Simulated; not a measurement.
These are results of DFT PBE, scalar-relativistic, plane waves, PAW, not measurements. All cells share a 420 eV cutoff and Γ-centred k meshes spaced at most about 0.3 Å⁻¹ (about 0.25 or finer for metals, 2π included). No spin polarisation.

Each guess is relaxed in cell and atoms at zero pressure, on a coarse mesh first where it starts far from rest and then on a converged one. The steps can't lower the symmetry of the start, but it can rise. Energies are static (0 K, no zero-point motion).

Two unrelaxed guesses for MgBe2SeS2:

A.

Space group P4/mmm (No. 123). a = 4.149 Å, b = 4.149 Å, c = 5.576 Å, α = 90.00°, β = 90.00°, γ = 90.00°
```csv
atom,site,symmetry,x,y,z
Mg,1b,4/mmm,0.0000,0.0000,0.5000
Be,2f,mmm.,0.0000,0.5000,0.0000
Se,1a,4/mmm,0.0000,0.0000,0.0000
S,2h,4mm,0.5000,0.5000,0.2666
```

B.

Space group P4/mmm (No. 123). a = 3.904 Å, b = 3.904 Å, c = 8.551 Å, α = 90.00°, β = 90.00°, γ = 90.00°
| atom | site | symmetry | x | y | z |
| --- | --- | --- | --- | --- | --- |
| Mg | 1b | 4/mmm | 0.0000 | 0.0000 | 0.5000 |
| Be | 2h | 4mm | 0.5000 | 0.5000 | 0.1596 |
| Se | 1d | 4/mmm | 0.5000 | 0.5000 | 0.5000 |
| S | 2e | mmm. | 0.0000 | 0.5000 | 0.5000 |

Question: Do they relax into the same structure? If not, which is lower?

Answer: No. A ends lower, by 0.35 eV/atom. A: P4/mmm at 16.0 Å³/atom → P4/mmm at 17.7 Å³/atom; B: P4/mmm at 21.7 Å³/atom → P4/mmm at 28.5 Å³/atom. Counting S or Se atoms around Be and Mg (for each partner element, those within 1.25 times its shortest distance or 1.15 times the sum of covalent radii, where it is the nearest in units of that sum or under 1.3; a plus sign parts groups by distance over the sum of covalent radii), the end of A has Mg 2, Be 2+4 and the end of B has Mg 4, Be 1. End of A. Conventional cell: a = 4.315 Å, c = 5.716 Å. Mg has 2 Se at 2.86 Å and 8 S at 3.38 Å; around Be lie 2 Se at 2.16 Å and 4 S at 2.57 Å; around Se lie 4 Be at 2.16 Å, 2 Mg at 2.86 Å and 8 S at 3.36 Å; S has 4 Be at 2.57 Å, 2 S at 2.79–2.92 Å, 4 Se at 3.36 Å and 4 Mg at 3.38 Å. End of B. Conventional cell: a = 5.301 Å, c = 6.092 Å. Mg has 4 S at 2.65 Å; Be has 1 Be at 2.01 Å and 1 Se at 2.04 Å; Se has 2 Be at 2.04 Å and 4 S at 2.65 Å; S is surrounded by 2 Mg at 2.65 Å and 2 Se at 2.65 Å.

Ends held by symmetry can be saddle points. Neither end is the lowest form computed: that has space group P-4m2 (No. 115) and lies 0.50 eV/atom below the better end. Some types were kept out of the candidates beforehand, so the set may lack a known form.
